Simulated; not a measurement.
**HgPtAu, relaxation**

The command:

```bash
dft run input.yaml --threads 2 --pin off --max-ram 3584MiB --backend cpu --events-out ev --progress --plain --runs-dir out
```

input.yaml:

```yaml
crystal:
  lattice:
    - [2.14228641, 3.68960869, -0.014877]
    - [-2.11960834, 3.6765158, -0.00715056]
    - [-0.02746764, -0.04521193, 15.23613976]
  atoms:
    - { symbol: Au, position: [0.346935, 0.319128, 0.143658] }
    - { symbol: Au, position: [0.672798, 0.687317, 0.642841] }
    - { symbol: Au, position: [0.337133, 0.33965, 0.353153] }
    - { symbol: Au, position: [0.661567, 0.679354, 0.8542] }
    - { symbol: Pt, position: [0.990062, 0.99379, 0.997072] }
    - { symbol: Pt, position: [0.011866, 0.989355, 0.50122] }
    - { symbol: Hg, position: [0.310871, 0.360635, 0.607839] }
    - { symbol: Hg, position: [0.662052, 0.672548, 0.114907] }
    - { symbol: Hg, position: [0.319978, 0.355437, 0.888446] }
    - { symbol: Hg, position: [0.65483, 0.670344, 0.390732] }
    - { symbol: Pt, position: [0.987247, 0.020153, 0.250964] }
    - { symbol: Pt, position: [0.006193, 0.00214, 0.750543] }
kpoints:
  mp_grid: { grid: [5, 5, 2], shift: [0.5, 0.0, 0.5] }
magnetization:
  spin_polarized: false
scf:
  occupations: { method: fermi_dirac }
  lower_state_search: "off"
hamiltonian:
  pseudopotentials: { kind: paw }
  xc: r2scan
basis:
  ecutwfc: 500
  fft_grid_basis: typed
relax:
  max_steps: 60
  cell: { p_target: 5.0 }
output:
  forces: true
  stress: true
  eigenvalues: true
  bader: false
  populations: true
  elf: true
  write_potential: true
  volumetric_format: npy
  dos:
    e_range: [-12, 8]
    de: 0.05
    projected: { site_lists: { Au: [Au], Hg: [Hg], Pt: [Pt] } }
  write_density: true
checkpoint:
  read: saved_state
```

Origin of the cell: a known structure type with other elements, at an estimated volume, so it need not be a known compound.

The smearing width isn't typed, so it takes its default of 0.1 eV.

The saved state is a converged single point of the same cell.

Steps («new basis» is an SCF on plane waves selected anew at the same cell):

```json
{"step": "1", "ΔH (meV/atom)": "0.0", "max force component (eV/Å)": "1.753", "P (GPa)": "3.56", "volume (Å³)": "239.15", "SCF iterations": "8", "step was": "accepted"}
{"step": "2", "ΔH (meV/atom)": "-196.7", "max force component (eV/Å)": "1.429", "P (GPa)": "2.05", "volume (Å³)": "232.29", "SCF iterations": "10", "step was": "accepted"}
{"step": "3", "ΔH (meV/atom)": "-303.7", "max force component (eV/Å)": "1.003", "P (GPa)": "6.91", "volume (Å³)": "220.36", "SCF iterations": "10", "step was": "accepted"}
{"step": "4", "ΔH (meV/atom)": "-361.5", "max force component (eV/Å)": "0.233", "P (GPa)": "7.16", "volume (Å³)": "215.48", "SCF iterations": "10", "step was": "accepted"}
{"step": "5", "ΔH (meV/atom)": "-403.1", "max force component (eV/Å)": "0.740", "P (GPa)": "7.02", "volume (Å³)": "212.47", "SCF iterations": "9", "step was": "accepted"}
{"step": "6", "ΔH (meV/atom)": "-421.0", "max force component (eV/Å)": "1.049", "P (GPa)": "5.90", "volume (Å³)": "211.56", "SCF iterations": "10", "step was": "accepted"}
{"step": "7", "ΔH (meV/atom)": "-458.6", "max force component (eV/Å)": "0.373", "P (GPa)": "5.68", "volume (Å³)": "209.57", "SCF iterations": "10", "step was": "accepted"}
{"step": "8", "ΔH (meV/atom)": "-462.7", "max force component (eV/Å)": "0.335", "P (GPa)": "3.68", "volume (Å³)": "210.98", "SCF iterations": "9", "step was": "accepted"}
{"step": "9", "ΔH (meV/atom)": "-471.0", "max force component (eV/Å)": "0.359", "P (GPa)": "6.32", "volume (Å³)": "207.75", "SCF iterations": "10", "step was": "accepted"}
{"step": "10", "ΔH (meV/atom)": "-491.2", "max force component (eV/Å)": "0.559", "P (GPa)": "5.30", "volume (Å³)": "208.15", "SCF iterations": "10", "step was": "accepted"}
{"step": "11", "ΔH (meV/atom)": "-514.4", "max force component (eV/Å)": "0.417", "P (GPa)": "5.36", "volume (Å³)": "207.00", "SCF iterations": "10", "step was": "accepted"}
{"step": "12", "ΔH (meV/atom)": "-535.5", "max force component (eV/Å)": "0.124", "P (GPa)": "5.73", "volume (Å³)": "205.73", "SCF iterations": "10", "step was": "accepted"}
{"step": "13", "ΔH (meV/atom)": "-537.8", "max force component (eV/Å)": "0.019", "P (GPa)": "4.52", "volume (Å³)": "207.02", "SCF iterations": "9", "step was": "accepted"}
{"step": "14", "ΔH (meV/atom)": "-530.6", "max force component (eV/Å)": "0.571", "P (GPa)": "8.37", "volume (Å³)": "203.26", "SCF iterations": "10", "step was": "rejected"}
{"step": "15", "ΔH (meV/atom)": "-539.2", "max force component (eV/Å)": "0.037", "P (GPa)": "5.03", "volume (Å³)": "206.32", "SCF iterations": "14", "step was": "accepted"}
{"step": "16", "ΔH (meV/atom)": "-540.3", "max force component (eV/Å)": "0.044", "P (GPa)": "5.08", "volume (Å³)": "206.16", "SCF iterations": "7", "step was": "accepted"}
{"step": "17", "ΔH (meV/atom)": "-541.6", "max force component (eV/Å)": "0.047", "P (GPa)": "5.62", "volume (Å³)": "205.26", "SCF iterations": "8", "step was": "accepted"}
{"step": "18", "ΔH (meV/atom)": "-541.6", "max force component (eV/Å)": "0.080", "P (GPa)": "5.07", "volume (Å³)": "205.68", "SCF iterations": "8", "step was": "rejected"}
{"step": "19", "ΔH (meV/atom)": "-541.9", "max force component (eV/Å)": "0.088", "P (GPa)": "4.70", "volume (Å³)": "206.21", "SCF iterations": "13", "step was": "accepted"}
{"step": "20", "ΔH (meV/atom)": "-542.1", "max force component (eV/Å)": "0.005", "P (GPa)": "5.00", "volume (Å³)": "205.83", "SCF iterations": "8", "step was": "accepted"}
{"step": "21", "ΔH (meV/atom)": "-543.6", "max force component (eV/Å)": "0.005", "P (GPa)": "5.09", "volume (Å³)": "205.83", "SCF iterations": "10", "step was": "new basis"}
{"step": "22", "ΔH (meV/atom)": "-543.7", "max force component (eV/Å)": "0.008", "P (GPa)": "4.99", "volume (Å³)": "205.93", "SCF iterations": "7", "step was": "accepted"}
{"step": "23", "ΔH (meV/atom)": "-543.7", "max force component (eV/Å)": "0.007", "P (GPa)": "5.01", "volume (Å³)": "205.91", "SCF iterations": "11", "step was": "accepted"}
{"step": "24", "ΔH (meV/atom)": "-543.7", "max force component (eV/Å)": "0.007", "P (GPa)": "5.01", "volume (Å³)": "205.91", "SCF iterations": "6", "step was": "new basis"}
```

Step 1, with forces in eV/Å:

```xyz
12
Lattice="2.142 3.690 -0.015 -2.120 3.677 -0.007 -0.027 -0.045 15.236" Properties=species:S:1:pos:R:3:forces:R:3 pbc="T T T" step=1
Au    0.063    2.447    2.181   -1.635    0.331    1.456
Au   -0.033    4.980    9.779   -1.383   -1.212    1.723
Au   -0.007    2.477    5.373   -0.530   -1.195   -1.625
Au   -0.046    4.900   13.000   -0.500    0.103   -1.551
Pt   -0.013    7.262   15.170   -0.110    0.044    0.088
Pt   -2.085    3.658    7.629   -0.190   -0.057   -0.090
Hg   -0.115    2.445    9.254    1.522    1.116   -1.647
Hg   -0.010    4.910    1.736    1.576   -0.358   -1.678
Hg   -0.092    2.447   13.529    0.615   -0.121    1.653
Hg   -0.029    4.863    5.939    0.516    1.233    1.753
Pt    2.065    3.705    3.809    0.149    0.049   -0.045
Pt   -0.012   -0.003   11.435   -0.029    0.067   -0.036
```

Step 3, with forces in eV/Å:

```xyz
12
Lattice="2.158 3.727 -0.008 -2.147 3.720 -0.004 -0.018 -0.030 13.745" Properties=species:S:1:pos:R:3:forces:R:3 pbc="T T T" step=3
Au    0.005    2.478    2.098   -0.026    0.066   -0.282
Au   -0.050    4.997    8.972    0.022   -0.079   -0.307
Au   -0.032    2.482    4.722    0.034   -0.014    0.416
Au   -0.049    4.968   11.597    0.082   -0.030    0.380
Pt   -0.027    7.377   13.709   -0.012    0.183    0.085
Pt   -2.148    3.716    6.875   -0.196    0.064   -0.028
Hg   -0.057    2.504    8.171    0.216   -0.030   -0.733
Hg    0.014    4.962    1.354   -0.107   -0.095   -1.003
Hg   -0.053    2.475   12.409    0.059   -0.081    0.817
Hg   -0.013    4.960    5.558   -0.055    0.057    0.734
Pt    2.110    3.738    3.429    0.099   -0.068   -0.048
Pt   -0.027    0.017   10.309   -0.116    0.027   -0.032
```

Step 5, with forces in eV/Å:

```xyz
12
Lattice="2.227 3.868 -0.001 -2.246 3.879 0.000 -0.011 -0.012 12.261" Properties=species:S:1:pos:R:3:forces:R:3 pbc="T T T" step=5
Au   -0.010    2.583    1.758   -0.176    0.021   -0.107
Au   -0.035    5.195    7.893   -0.134   -0.113   -0.148
Au   -0.033    2.602    4.356   -0.039   -0.128    0.164
Au   -0.046    5.168   10.490   -0.052   -0.016    0.128
Pt   -0.055    7.752   12.253   -0.019   -0.075    0.006
Pt   -2.295    3.894    6.134    0.092   -0.048   -0.019
Hg   -0.039    2.595    7.200    0.058    0.135    0.670
Hg   -0.044    5.169    1.059    0.209    0.018    0.733
Hg   -0.040    2.580   11.191    0.007    0.067   -0.740
Hg   -0.050    5.170    5.055    0.002    0.151   -0.682
Pt    2.212    3.873    3.056    0.020    0.017    0.004
Pt   -0.040    0.026    9.196    0.031   -0.028   -0.008
```

Step 7, with forces in eV/Å:

```xyz
12
Lattice="2.308 3.952 0.002 -2.285 3.939 0.003 -0.010 -0.004 11.563" Properties=species:S:1:pos:R:3:forces:R:3 pbc="T T T" step=7
Au   -0.031    2.622    1.556    0.000   -0.008    0.095
Au    0.006    5.300    7.325    0.005    0.012    0.082
Au   -0.046    2.635    4.238   -0.005   -0.001   -0.096
Au   -0.002    5.286   10.006   -0.002    0.010   -0.106
Pt   -0.011    7.900   11.564    0.001   -0.007   -0.008
Pt   -2.320    3.961    5.779    0.011    0.001    0.001
Hg   -0.008    2.660    7.040   -0.022   -0.012    0.373
Hg   -0.017    5.262    1.246    0.008    0.007    0.366
Hg   -0.017    2.646   10.312   -0.004    0.002   -0.353
Hg   -0.032    5.276    4.519    0.017   -0.011   -0.368
Pt    2.263    3.940    2.886   -0.016    0.012    0.016
Pt   -0.011    0.039    8.667    0.008   -0.006   -0.002
```

Step 9, with forces in eV/Å:

```xyz
12
Lattice="2.373 3.964 -0.012 -2.246 3.891 -0.001 -0.049 -0.039 11.455" Properties=species:S:1:pos:R:3:forces:R:3 pbc="T T T" step=9
Au   -0.056    2.592    1.583   -0.043    0.004    0.305
Au    0.114    5.276    7.066   -0.069   -0.062    0.069
Au   -0.081    2.576    4.365    0.011   -0.034   -0.055
Au    0.086    5.257    9.849   -0.002   -0.004   -0.299
Pt    0.055    7.833   11.439   -0.009   -0.007    0.001
Pt   -2.294    3.886    5.724    0.001    0.005   -0.008
Hg    0.030    2.631    7.177    0.065    0.069    0.359
Hg    0.021    5.233    1.244    0.064    0.013   -0.140
Hg    0.005    2.615   10.192   -0.016    0.006    0.124
Hg   -0.001    5.211    4.255   -0.011    0.039   -0.351
Pt    2.268    3.936    2.844   -0.005   -0.020    0.115
Pt    0.006    0.028    8.593    0.015   -0.009   -0.120
```

Step 10, with forces in eV/Å:

```xyz
12
Lattice="2.411 3.967 -0.041 -2.218 3.856 -0.003 -0.146 -0.103 11.505" Properties=species:S:1:pos:R:3:forces:R:3 pbc="T T T" step=10
Au   -0.068    2.570    1.683   -0.064    0.002    0.490
Au    0.133    5.228    6.930   -0.211   -0.144    0.051
Au   -0.123    2.522    4.519    0.099   -0.018   -0.024
Au    0.067    5.190    9.767   -0.004   -0.011   -0.467
Pt    0.021    7.740   11.461   -0.017   -0.010   -0.006
Pt   -2.314    3.814    5.747    0.010    0.016   -0.017
Hg    0.003    2.582    7.328    0.189    0.150    0.559
Hg    0.047    5.209    1.125    0.113    0.020   -0.156
Hg   -0.059    2.550   10.334   -0.028    0.001    0.123
Hg   -0.004    5.151    4.124   -0.089    0.042   -0.554
Pt    2.260    3.918    2.848    0.048   -0.019    0.067
Pt   -0.041   -0.014    8.611   -0.048   -0.031   -0.067
```

Step 12, with forces in eV/Å:

```xyz
12
Lattice="2.525 3.932 -0.218 -2.142 3.712 0.000 -0.788 -0.463 11.608" Properties=species:S:1:pos:R:3:forces:R:3 pbc="T T T" step=12
Au   -0.046    2.478    1.861   -0.004   -0.003    0.015
Au   -0.185    4.865    6.649   -0.124   -0.073   -0.107
Au   -0.264    2.348    4.734    0.114    0.063    0.105
Au   -0.409    4.734    9.521   -0.001    0.002   -0.012
Pt   -0.431    7.197   11.386    0.000   -0.001    0.001
Pt   -2.558    3.496    5.800   -0.001    0.000   -0.001
Hg   -0.399    2.267    7.598   -0.067   -0.037   -0.003
Hg    0.180    5.084    0.851    0.035    0.014   -0.006
Hg   -0.636    2.129   10.531   -0.027   -0.014    0.005
Hg   -0.053    4.944    3.785    0.071    0.052    0.004
Pt    2.298    3.831    2.724   -0.041   -0.032    0.001
Pt   -0.609   -0.331    8.659    0.043    0.028   -0.002
```

Step 15, with forces in eV/Å:

```xyz
12
Lattice="2.610 3.943 -0.313 -2.112 3.657 0.000 -1.131 -0.657 11.642" Properties=species:S:1:pos:R:3:forces:R:3 pbc="T T T" step=15
Au   -0.041    2.440    1.841   -0.011   -0.003    0.012
Au   -0.363    4.692    6.575    0.037    0.021    0.021
Au   -0.318    2.282    4.747   -0.035   -0.021   -0.022
Au   -0.640    4.531    9.482    0.009    0.004   -0.013
Pt   -0.657    6.956   11.326    0.000    0.001    0.000
Pt   -2.701    3.344    5.818   -0.004   -0.002   -0.001
Hg   -0.645    2.091    7.599   -0.009   -0.003   -0.005
Hg    0.251    5.047    0.796    0.006    0.002   -0.034
Hg   -0.932    1.923   10.526   -0.006   -0.002    0.034
Hg   -0.036    4.882    3.723    0.009    0.000    0.006
Pt    2.332    3.809    2.635    0.003    0.006   -0.002
Pt   -0.901   -0.494    8.687   -0.001   -0.002    0.003
```

Step 17, with forces in eV/Å:

```xyz
12
Lattice="2.764 3.965 -0.452 -2.056 3.558 -0.002 -1.617 -0.948 11.606" Properties=species:S:1:pos:R:3:forces:R:3 pbc="T T T" step=17
Au   -0.044    2.370    1.788    0.036    0.026    0.007
Au   -0.509    4.469    6.456    0.018    0.010    0.047
Au   -0.448    2.135    4.690   -0.019   -0.014   -0.047
Au   -0.912    4.232    9.358   -0.037   -0.023   -0.006
Pt   -0.933    6.588   11.150    0.000    0.001    0.000
Pt   -2.888    3.098    5.798    0.001    0.002    0.000
Hg   -0.908    1.866    7.534    0.018    0.012    0.039
Hg    0.367    4.981    0.697   -0.004   -0.007   -0.037
Hg   -1.323    1.621   10.450    0.004    0.005    0.035
Hg   -0.048    4.737    3.612   -0.020   -0.012   -0.037
Pt    2.374    3.763    2.471   -0.020   -0.012    0.005
Pt   -1.275   -0.718    8.679    0.024    0.012   -0.007
```

Step 24, with forces in eV/Å:

```xyz
12
Lattice="2.818 3.999 -0.495 -2.054 3.559 0.001 -1.783 -1.031 11.518" Properties=species:S:1:pos:R:3:forces:R:3 pbc="T T T" step=24
Au   -0.042    2.375    1.762   -0.001    0.000   -0.004
Au   -0.562    4.446    6.385   -0.001    0.000   -0.004
Au   -0.503    2.109    4.633    0.000    0.000    0.004
Au   -1.024    4.179    9.256    0.000    0.000    0.004
Pt   -1.042    6.541   11.021   -0.001    0.000    0.000
Pt   -2.969    3.057    5.757    0.001    0.000    0.000
Hg   -0.995    1.825    7.468    0.002    0.001   -0.002
Hg    0.403    5.004    0.651    0.000    0.001   -0.002
Hg   -1.469    1.550   10.367    0.001    0.000    0.002
Hg   -0.071    4.730    3.551   -0.001    0.000    0.001
Pt    2.385    3.776    2.400    0.001    0.000   -0.007
Pt   -1.397   -0.780    8.617   -0.001   -0.001    0.007
```

```yaml
Enthalpy_lowered_by: 543.7 meV/atom
Volume_change: -13.90 %
Final_pressure: 5.01 GPa
Relaxation_steps_listed: 24
```

Caveats: no moments, though an odd count or open d shells may carry them; no spin-orbit coupling, though heavy elements are present; the k mesh is coarse if the cell is a metal.

Time: 22 min on 2 threads of Intel(R) Xeon(R) 6975P-C (Granite Rapids) (shared host), peak memory 1.6 GiB, from a saved density.
